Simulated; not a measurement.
Structure optimisation: cobalt, diamond

Computed with DFT, LDA (PW92), plane waves (420 eV) with PAW, scalar-relativistic. (PAW data from PBE, frozen cores regenerated.)

k-point mesh 11×11×11, Fermi-Dirac smearing 0.05 eV, starting moments 1.70, -1.70 μB. Cell and atoms relax.

Starting structure:

```yaml
crystal:
  lattice:
    - [0.0, 2.4634331982, 2.4634331982]
    - [2.4634331982, 0.0, 2.4634331982]
    - [2.4634331982, 2.4634331982, 0.0]
  atoms:
    - { symbol: Co, position: [0.125, 0.125, 0.125], spin: 1.7 }
    - { symbol: Co, position: [0.875, 0.875, 0.875], spin: -1.7 }
hamiltonian:
  xc: lda
  pseudopotentials:
    kind: paw
    paw:
      Co: "pseudopotentials/Co.paw"
basis:
  ecutwfc: 420
  fft_grid_basis: typed
kpoints:
  mp_grid: { grid: [11, 11, 11], shift: [0, 0, 0] }
magnetization:
  spin_polarized: true
scf:
  occupations: { method: fermi_dirac, width: 0.05 }
relax:
  max_steps: 60
  f_tol: 0.01
  cell: {}
```

Problem. What cell does the relaxation end in?

Solution. Fd-3m with a = 4.790 Å; 13.74 Å³ per atom against 14.95 at the start (-8.1 %).

Problem. How much energy does the relaxation gain?

Solution. 45.7 meV per atom.

Path of the relaxation (the plane waves are chosen anew near the end, which can shift the energy a little):

```
step  E − E(final) (meV/atom)  V (Å³/atom)  P (GPa)  max force (eV/Å)
   0                    45.66       14.949   -10.97             0.000
   1                     8.31       14.242    -5.30             0.000
   2                    -0.78       13.639     1.33             0.000
   3                    -1.08       13.747    -0.01             0.000
   4                     0.01       13.747    -0.12             0.000
   5                    -0.01       13.737     0.00             0.000
   6                     0.00       13.737     0.00             0.000
```

Problem. Which magnetic state does it end in?

Solution. non-magnetic.

Time and hardware: the run behind this (2 atoms in its input) took 46 s (wall time) on 2 threads of Arm Neoverse V1. The host was shared with other jobs. The program was a development build.
